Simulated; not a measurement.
**YCl3: rattling a relaxed structure**

The cell was found from a structure generator's guess, not taken from experiment.

Theory: DFT PBE, scalar-relativistic, plane waves, PAW. Settings: cutoff 420 eV, Γ-centred mesh 4×4×4 on the computed 8-atom cell, Gaussian smearing of 0.02 eV; no spin polarisation.

The cell below (8 atoms, space group P4/mbm (No. 127)) is relaxed within its symmetry.

```xyz
8
Lattice="7.2357 0.0000 0.0000 0.0000 7.2357 0.0000 0.0000 0.0000 5.2876" Properties=species:S:1:pos:R:3 pbc="T T T"
Y     3.6179    3.6179    0.0000
Y     0.0000    0.0000    0.0000
Cl    5.9161    2.2983    0.0000
Cl    4.9375    5.9161    0.0000
Cl    3.6179    3.6179    2.6438
Cl    1.3196    4.9375    0.0000
Cl    2.2983    1.3196    0.0000
Cl    0.0000    0.0000    2.6438
```

For the test it was strained at random (σ = 1.5 % a component), the atoms were moved at random (σ = 0.05 Å), and all was relaxed again on a coarse 4×2×2 mesh (in the run’s order of axes) with 0.10 eV smearing, with no symmetry imposed.

Task: What happens?

Result: It returns, within 1 meV/atom of the unmoved cell on that mesh and with the same symmetry when read at 0.1 Å (P4bm at 0.01 Å, so small strains and shifts remain). So it is stable against the distortions that fit this cell and that this random move excites. Modes that don't fit the cell aren't tested.

Wall time of the runs with 8 atoms in the input, where recorded: PBE single point, 6.2 s; PBE cell relaxation (2 runs), 92 to 99 s each. They ran on one thread of Intel Xeon at 2.7 GHz. Launch command: `dft run input.yaml --threads 1 --pin off --max-ram 2560MiB --backend cpu --events-out ev --progress --plain --runs-dir out`. Each time covers all that its run computed. The hosts were shared, and the program was a development build.
